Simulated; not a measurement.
A run of the program:

The input input.yaml:

```yaml
crystal:
  lattice:
    - [0.0, 2.96096475, 2.96096475]
    - [2.96096475, 0.0, 2.96096475]
    - [2.96096475, 2.96096475, 0.0]
  atoms:
    - { symbol: Ti, position: [0.0, 0.0, 0.0], spin: 2.0 }
    - { symbol: S, position: [0.25, 0.25, 0.25] }
hamiltonian:
  xc: lda
  pseudopotentials: { kind: paw }
  hubbard: { sites: [{ species: Ti, l: d, u_eff: 2.0 }] }
magnetization:
  spin_polarized: true
  initial_magnetization: 2.0
  spin_locking: { lock_magnetization: hard }
kpoints:
  mp_grid: { grid: [6, 6, 6] }
scf:
  occupations: { method: gaussian, width: 0.05 }
output:
  forces: true
  stress: true
  eigenvalues: true
```

Potentials or basis: built-in PAW.

Run with:

```sh
$ dft run input.yaml --threads 2 --pin off --max-ram 5632MiB --backend cpu --events-out ev --progress --plain --runs-dir out
```

Hardware: 2 threads of Intel(R) Xeon(R) Platinum 8223CL CPU @ 3.00GHz (Skylake/Cascade Lake) (shared host).

**Question.** Estimate the wall time of this run.

**Answer.** Run time: 5.9 s on 2 threads of Intel(R) Xeon(R) Platinum 8223CL CPU @ 3.00GHz (Skylake/Cascade Lake), on a shared host, peak memory 0.47 GiB. Counts: scf iterations 16, plane waves 965, k points 16, bands 14.
